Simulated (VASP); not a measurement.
Li3Zn:

```xyz
4
Lattice="4.0550 0.0000 0.0000 0.0000 4.0550 0.0000 0.0000 0.0000 4.0550" Properties=species:S:1:pos:R:3 pbc="T T T"
Li    2.0275    0.0000    0.0000
Li    0.0000    2.0275    0.0000
Li    0.0000    0.0000    2.0275
Zn    2.0275    2.0275    2.0275
```

The cell was built by a generator and needn't be a form met in nature.

- Program: VASP 6.6.1
- Task: relaxation of cell and atoms
- Functional: LDA
- Potentials or basis: VASP PAW LDA potentials, release 64 (Li_sv, Zn)
- Cutoff: 600 eV
- k mesh: 5 × 5 × 5
- Occupations: fermi-dirac, width 0.05 eV
- Spin: no spin polarisation

At the start: pressure -2.3 GPa; volume 16.67 Å³/atom.

Q: Where does the relaxation end?

A: Over 4 steps the energy falls by 12.5 meV/atom and the volume is 15.04 Å³/atom (-9.8 %); space group Pm-3m (No. 221, to 0.05 Å).

Step by step:
```tsv
step	energy change (eV)	largest force (eV/Å)	pressure (GPa)	volume (Å³)
1	0.0000	0.0000	-2.27	66.67
2	-0.0275	0.0000	-1.61	64.42
3	-0.0492	0.0000	-0.31	60.93
4	-0.0499	0.0000	0.01	60.16
```

Final structure:
```cif
data_structure
_symmetry_space_group_name_H-M 'P 1'
_symmetry_Int_Tables_number 1
_cell_length_a 3.9183
_cell_length_b 3.9183
_cell_length_c 3.9183
_cell_angle_alpha 90.000
_cell_angle_beta 90.000
_cell_angle_gamma 90.000
_cell_volume 60.16
loop_
_atom_site_label
_atom_site_type_symbol
_atom_site_fract_x
_atom_site_fract_y
_atom_site_fract_z
_atom_site_occupancy
Li1 Li 0.50000 0.00000 0.00000 1
Li2 Li 0.00000 0.50000 0.00000 1
Li3 Li 0.00000 0.00000 0.50000 1
Zn1 Zn 0.50000 0.50000 0.50000 1
```

Caveat: the cutoff is under 1.25 times the usual one of these potentials, so pressure, stress and relaxed cells hold a basis-set (Pulay) error.

Run time: the LDA cell relaxation behind this (4 atoms in its input) took 15 s of wall time on one MPI rank of AMD EPYC 9R45 (Zen 5). The command was `mpirun -np 1 vasp_std > vasp.out`. The host was shared, so the time is rough.
